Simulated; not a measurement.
This run works on a generated trial structure, not on a known crystal.

Input and command of a plane-wave DFT calculation:

```yaml
crystal:
  lattice:
    - [5.9049982891, 0.0, 0.0]
    - [0.0, 5.983153392, 0.0]
    - [0.0, 0.0, 2.9813888927]
  atoms:
    - { symbol: In, position: [0.0, 0.0, 0.9802596773] }
    - { symbol: In, position: [0.5, 0.5, 0.976259236] }
    - { symbol: Sb, position: [0.0, 0.5, 0.2324016618] }
    - { symbol: As, position: [0.5, 0.0, 0.811079425] }
basis:
  ecutwfc: 420
kpoints:
  mp_grid: { grid: [8, 8, 16] }
hamiltonian:
  xc: pbe
scf:
  occupations: { method: gaussian, width: 0.1 }
output:
  forces: true
  stress: true
  eigenvalues: true
relax:
  adjacent_minimum: "off"
  f_tol: 0.01
  max_steps: 80
  cell: { stress_tol: 0.05 }
```

```bash
dft run input.yaml --threads 1 --pin off --max-ram 2560MiB --backend cpu --events-out ev --progress --plain --runs-dir out
```

Processor: Intel(R) Xeon(R) Processor @ 2.50GHz (Skylake/Cascade Lake), 1 thread, on a host shared with other jobs.

Problem. How long does it run, and how much memory does it take?

Solution. About 52 min, peak memory 1 GiB. It solves 34 bands at 225 k points (after reduction by symmetry) with about 2043 plane waves (on the last cell), in 134 SCF iterations over 20 ionic steps.
